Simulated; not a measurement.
## SnGeO$_{2}$: phonons across the zone

Level of theory: DFT PBE, scalar-relativistic, plane waves, PAW. Plane waves to 420 eV; Γ-centred k mesh 8×4×6; fixed occupations. No spin polarisation. Phonons by linear response, acoustic sum rule imposed.

Relaxed structure:
```
CELL_PARAMETERS angstrom
3.35982 0.00000 0.00000
0.00000 9.87279 0.00000
0.00000 0.00000 4.33182
ATOMIC_POSITIONS crystal
Sn 0.00000 0.38326 0.24977
Sn 0.50000 0.61674 0.74977
Ge 0.50000 0.10403 0.81479
Ge 0.00000 0.89597 0.31479
O 0.50000 0.52362 0.25114
O 0.00000 0.00105 0.68427
O 0.50000 0.99895 0.18427
O 0.00000 0.47638 0.75114
```

It was reached by relaxing an invented guess, and it needn't be the stable form of this composition. Spin–orbit coupling is left out, which matters for heavy elements. The q mesh is coarse, so values between its points are rough. Modes under 40 cm⁻¹ are poorly fixed. No dispersion correction is applied, so modes and constants that involve weak contacts between layers, chains or molecules come out too soft.

Force constants from linear response on a 2×1×2 q mesh.

Question: Is the structure dynamically stable on the q mesh?

Answer: Yes, on this mesh: no mode is imaginary. Between the mesh points the interpolation dips to 43i cm⁻¹.

Question: Give the frequencies (cm⁻¹) at the zone-boundary points of high symmetry (interpolated where a point lies off the q mesh).

Answer:
```tsv
point	q	frequencies
X	0.500 0.000 0.000	53 53 85 85 91 91 134 134 174 174 222 222 247 247 333 333 360 360 387 387 420 420 478 478
S	0.500 0.500 0.000	53 53 79 79 93 93 134 134 174 174 222 222 247 247 333 333 358 358 389 389 420 420 478 478
Y	0.000 0.500 0.000	19 22 22 25 28 30 85 90 107 110 110 182 194 258 283 314 352 371 374 401 416 433 517 631
Z	0.000 0.000 0.500	50 50 69 69 88 88 92 92 141 141 170 170 318 318 323 323 359 359 368 368 414 414 560 560
U	0.500 0.000 0.500	70 70 84 84 110 110 133 133 155 155 195 195 249 249 253 253 298 298 311 311 472 472 526 526
R	0.500 0.500 0.500	71 71 83 83 110 110 133 133 156 156 195 195 249 249 252 252 299 299 311 311 472 472 526 526
T	0.000 0.500 0.500	44 44 70 70 88 88 92 92 139 139 172 172 317 317 323 323 359 359 368 368 414 414 561 561
```

Cost: the PBE phonon run behind this took 13 min of wall time on 4 threads of Arm Neoverse V2, with a peak memory of 3.5 GiB. Launch command: `dft run input.yaml --threads 4 --pin off --max-ram 8192MiB --backend cpu --events-out ev --progress --plain --runs-dir out`. The host was shared, so the time is rough. The program was a development build.
